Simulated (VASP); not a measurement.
**VASP inputs for MgSe (strained zincblende)**

INCAR

```
PREC = Accurate
ENCUT = 520
LREAL = .FALSE.
ALGO = Normal
EDIFF = 1E-7
NBANDS = 11
ISMEAR = 0
LASPH = .TRUE.
NELM = 120
METAGGA = R2SCAN
NSW = 0
SIGMA = 0.01
LWAVE = .FALSE.
ISIF = 2
LCHARG = .FALSE.
IBRION = -1
```

KPOINTS

```
KPOINTS created by Atomic Simulation Environment
0
Gamma
8 8 8
0 0 0
```

KPOINTS_OPT

```
special points
6
Reciprocal
0.0000000000 0.0000000000 0.0000000000 1
-0.5000000000 -0.5000000000 0.0000000000 1
-0.3750000000 -0.3750000000 0.2500000000 1
-0.3750000000 0.0000000000 0.3750000000 1
0.0000000000 0.0000000000 0.5000000000 1
-0.5000000000 -0.2500000000 0.2500000000 1
```

POSCAR

```
Mg Se
 1.0000000000000000
     0.0000000000000000    2.8545998267999999    2.8545998267999999
     2.8545998267999999    0.0000000000000000    2.8545998267999999
     2.8545998267999999    2.8545998267999999    0.0000000000000000
 Mg  Se
   1   1
Cartesian
  0.0000000000000000  0.0000000000000000  0.0000000000000000
  1.4272999134000000  1.4272999134000000  1.4272999134000000
```

VASP ran with the recommended PBE PAW datasets (8 valence electrons in the cell).

Question: What does this run give?

Answer: gap between bands v and c 3.76 eV; least direct gap 3.92 eV; pressure 7.6 GPa.

Band v is the last that the valence electrons fill when counted band by band, and c is the next. Levels in eV from the top of v:

```csv
point,v−1,v,c,c+1
Γ,0.00,0.00,3.92,8.09
X,-1.29,-1.29,3.76,5.65
K,-2.29,-1.03,4.79,7.38
L,-0.42,-0.42,5.33,7.69
W,-2.25,-1.65,5.73,8.54
```

Timing: the r2SCAN single point behind this (2 atoms in its input) needed 45 s (wall time) on one MPI rank of Intel Xeon Platinum 8488C. Launch command: `mpirun -np 1 vasp_std`. The host was shared with other jobs.
